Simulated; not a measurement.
All numbers below come from an electronic-structure code, DFT PBE, scalar-relativistic, plane waves, PAW. All cells share a 420 eV cutoff and Γ-centred k meshes spaced at most about 0.3 Å⁻¹ (about 0.25 or finer for metals, 2π included). No spin polarisation.

Each guess is relaxed in cell and atoms at zero pressure, on a coarse mesh first where it starts far from rest and then on a converged one. The steps can't lower the symmetry of the start, but it can rise. Energies are static (0 K, no zero-point motion).

Two unrelaxed guesses for Be3GeF2:

Guess 1.

```xyz
6
Lattice="3.3374 0.0000 0.0000 0.0000 3.3374 0.0000 0.0000 0.0000 4.7198" Properties=species:S:1:pos:R:3 pbc="T T T"
Be    1.6687    1.6687    2.3599
Be    0.0000    0.0000    2.3599
Be    1.6687    1.6687    0.0000
Ge    0.0000    0.0000    0.0000
F     1.6687    0.0000    3.5398
F     0.0000    1.6687    1.1799
```

Guess 2.

```xyz
6
Lattice="3.1208 1.8018 2.5481 -3.1208 1.8018 2.5481 0.0000 -3.6035 2.5481" Properties=species:S:1:pos:R:3 pbc="T T T"
Be   -1.5604    0.9009    1.2740
Be    1.5604    0.9009    1.2740
Be    0.0000   -1.8018    1.2740
Ge    0.0000    0.0000    3.8221
F     0.0000    0.0000    5.7332
F     0.0000    0.0000    1.9111
```

**Question.** Where do they end, and which end is lower?

**Answer.** Guess 2 ends lower, by 242 meV/atom. Guess 1: P-4m2 at 8.8 Å³/atom → P4/mmm at 11.1 Å³/atom; Guess 2: R-3m at 14.3 Å³/atom → R-3m at 11.5 Å³/atom. The shortest distance is 1.80 Å (Be–F) in the end of guess 1 and 1.93 Å (Be–F) in the end of guess 2. End of guess 1. Conventional cell: a = 3.602 Å, c = 5.128 Å. Be on its first site is surrounded by 4 F at 1.80 Å and 6 Be at 2.55–2.56 Å; Ge is surrounded by 6 Be at 2.55–2.56 Å; around F lie 4 Be at 1.80 Å; 2 more sites not described. End of guess 2. Conventional cell: a = 4.584 Å, c = 11.331 Å. Around Be lie 2 F at 1.93 Å, 4 Be at 2.29 Å and 2 Ge at 2.29 Å; Ge is surrounded by 6 Be at 2.29 Å, 2 F at 2.37 Å and 6 F at 3.00 Å; F is surrounded by 3 Be at 1.93 Å, 1 Ge at 2.37 Å, 3 F at 2.82 Å and 3 Ge at 3.00 Å.

Ends held by symmetry can be saddle points.
